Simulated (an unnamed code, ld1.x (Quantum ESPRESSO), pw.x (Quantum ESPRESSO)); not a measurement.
Si: does the PAW potential hold in the solid?

```json
{
 "Element": "Si",
 "Generator": "ld1.x (Quantum ESPRESSO) 7.5",
 "Type": "PAW",
 "Functional": "LDA (PW92)",
 "Relativity": "scalar-relativistic",
 "Frozen core": "[Ne]",
 "Valence charge": "4",
 "Reference configuration": "3s2 3p1 (charge +1)",
 "Partial waves": "3s (bound): rcut 1.30, rcutus 1.75 bohr; 3s channel at -0.45 Ry: rcut 1.30, rcutus 1.75 bohr; 3p (bound): rcut 1.80, rcutus 2.50 bohr; 3p channel at 0.55 Ry: rcut 1.80, rcutus 2.50 bohr; 3d channel at 0.15 Ry: rcut 2.25, rcutus 2.40 bohr; 3d channel at 2.4 Ry: rcut 2.25, rcutus 2.40 bohr",
 "Local potential": "all-electron potential smoothed inside 1.40 bohr (lloc = -1)",
 "Core correction": "Bessel-smoothed model core, default radius (core density twice the valence density)",
 "Augmentation charge": "PSQ, inside the norm-conserving radii"
}
```

Atomic tests: cutoffs needed: 10 Ry and 15 Ry (the cutoffs (Ry, on a coarse ladder) from which the occupation-weighted sum of valence levels, in a spherical-Bessel basis at the reference potential, stays within 10 and 1 mRy of its value at 400 Ry); ghost test: no extra level below or beside the all-electron valence levels (s, p, d, f tested) (spherical-Bessel basis up to 400 Ry, 20 bohr box); largest excitation error: -57 meV (all-electron minus pseudo) for 3s1 3p0, out of 7 test configurations.

Crystal test: fcc Si in pw.x 7.5, no spin, 15³ k-points, Fermi–Dirac smearing 0.01 Ry, cutoffs 40/320 Ry. The reference is all-electron LAPW (unnamed code) with the same functional, mesh and smearing; V0 and B0 come from Birch–Murnaghan fits to the pressures at five volumes. Errors are pseudo minus all-electron; Δ is the rms difference of the E(V) curves that follow from these fits, minima aligned, over ±6 % about the mean V0. Mesh and smearing are coarse, so the numbers serve the comparison and aren't converged zero-temperature values; the lattice is a test structure that the element need not adopt.

```tsv
V (Å³/atom)	P all-electron (GPa)	P pseudo (GPa)
13.158	5.68	1.51
13.504	2.89	-0.94
13.850	0.45	-3.08
14.196	-1.71	-4.96
14.543	-3.61	-6.60
```

All-electron: a0 = 3.818 Å (V0 = 13.92 Å³/atom), B0 = 90.0 GPa.

Pseudopotential: mean pressure error (GPa): -3.56; a0 (Å): 3.767; a0 error (%): -1.34; B0 error (%): +3.7; Δ (meV/atom): 11.1. This is a poor potential for the solid.

Problem. At the middle volume, how do free energy and pressure move when the wave cutoff is lowered (ecutrho held at 320 Ry)?

Solution.

```
cutoff (Ry)  shift of F (meV/atom)  shift of P (GPa)
         18                  +20.9             +0.59
         24                  +16.1             +0.53
         32                   +8.6             +0.12
```

The run at the middle volume (120 k-points, 6 iterations) took about 6.8 s on one core of a shared host (Neoverse-V2, 96 threads, 742 GiB, load 79).
